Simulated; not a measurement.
# Two states of Na2TiSb2O

```
CELL_PARAMETERS angstrom
-0.06380 4.15859 -0.01209
4.20410 -0.06380 0.08748
1.89575 2.07150 -8.21640
ATOMIC_POSITIONS crystal
Sb 0.07906 0.11159 0.74410
Sb 0.85548 0.83359 0.22120
Na 0.34996 0.31304 0.35285
Na 0.71267 0.69202 0.64621
Ti 0.02519 0.50173 0.00369
O 0.50172 0.55376 0.01527
```

Level: PBE, with U_eff = 5.37 eV on Ti d (all-electron-ortho-atomic projectors); 420 eV; 5×5×3 (shifted by 0, 0.5, 0 steps) mesh; fermi-dirac occupations (width 0.0454 eV); the program, fixed geometry.

State A: Ti5 up (collinear spin). State B: no moments (no spin polarisation).

Question: Which state is lower, and how do they differ?

Answer: State A is lower by 12.6 meV an atom at zero smearing.

| state | free energy (meV/atom) | largest moment in a small sphere (μB) | net moment (μB/cell) | gap on mesh (eV) | pressure (GPa) | largest force (eV/Å) |
| --- | --- | --- | --- | --- | --- | --- |
| A | 0.0 | 0.75 | 0.75 | metal | 1.1 | 2.67 |
| B | 13.1 | 0.00 | 0.00 | metal | -0.1 | 2.61 |

Origin: a cell with a point defect, so it need not be a known compound. Caveats: the k mesh is coarse if the cell is a metal; atoms or cell far from equilibrium.

Time and hardware: of two timed runs behind this (inputs of 6 atoms), the shorter took 29 s of wall time and the longer 66 s, on one thread (processor not recorded). The program was a development build.
